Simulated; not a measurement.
All numbers below come from DFT PBE, scalar-relativistic, plane waves, PAW. Settings: cutoff 420 eV, Γ-centred meshes spaced at most about 0.3 Å⁻¹, and about 0.25 Å⁻¹ or finer for metals (2π included), Gaussian smearing. No spin polarisation.

Each guess is relaxed in cell and atoms at zero pressure, on a coarse mesh first where it starts far from rest and then on a converged one. The steps can't lower the symmetry of the start, but it can rise. Energies are static (0 K, no zero-point motion).

Two unrelaxed guesses for Al3Ge2Ru:

A.

```xyz
6
Lattice="3.2378 0.0000 0.0000 0.0000 3.2378 0.0000 0.0000 0.0000 10.8234" Properties=species:S:1:pos:R:3 pbc="T T T"
Al    0.0000    0.0000    0.0000
Al    0.0000    0.0000    7.7339
Al    0.0000    0.0000    3.0895
Ge    1.6189    1.6189    9.1713
Ge    1.6189    1.6189    1.6521
Ru    1.6189    1.6189    5.4117
```

B.

```xyz
6
Lattice="4.9491 0.0000 0.0000 -2.4746 4.2861 0.0000 0.0000 0.0000 5.3451" Properties=species:S:1:pos:R:3 pbc="T T T"
Al    1.2373    2.1430    0.0000
Al   -1.2373    2.1430    0.0000
Al    2.4746    0.0000    0.0000
Ge    2.4746    1.4287    4.2823
Ge    0.0000    2.8574    1.0629
Ru    0.0000    0.0000    2.6726
```

Question: Which guess leads to the lower structure, and by how much?

Answer: A ends lower, by 0.61 eV/atom. A: P4/mmm at 18.9 Å³/atom → P4/mmm at 16.1 Å³/atom; B: P-3m1 at 18.9 Å³/atom → P6/mmm at 17.4 Å³/atom. Counting Ge atoms around Al and Ru (those within 1.25 times the shortest such distance or 1.15 times the sum of covalent radii; the shortest distance is added where it is long for a bond; a slash parts the counts of unlike sites), the end of A has Al 4/8 from 2.9 Å, Ru 2 and the end of B has Al 4, Ru 6. End of A. Conventional cell: a = 3.123 Å, c = 9.935 Å. Al on a site of symmetry 4/mmm has 8 Ge at 2.88 Å, 4 Al at 3.12 Å and 2 Al at 3.60 Å; Ge has 8 Al at 2.82–2.88 Å, 1 Ru at 3.12 Å, 4 Ge at 3.12 Å and 1 Ge at 3.70 Å; Ru is surrounded by 8 Al at 2.60 Å, 2 Ge at 3.12 Å and 4 Ru at 3.12 Å; 1 more site not described. End of B. Conventional cell: a = 5.042 Å, c = 4.742 Å. Al is surrounded by 4 Al at 2.52 Å and 4 Ge at 2.78 Å; around Ge lie 6 Al at 2.78 Å, 3 Ru at 2.91 Å and 3 Ge at 2.91 Å; Ru is surrounded by 6 Ge at 2.91 Å.

Ends held by symmetry can be saddle points. Neither end is the lowest form computed: that has space group P4mm (No. 99) and lies 32 meV/atom below the better end. Some candidate types were left out of the draw beforehand, so a known form may be missing.
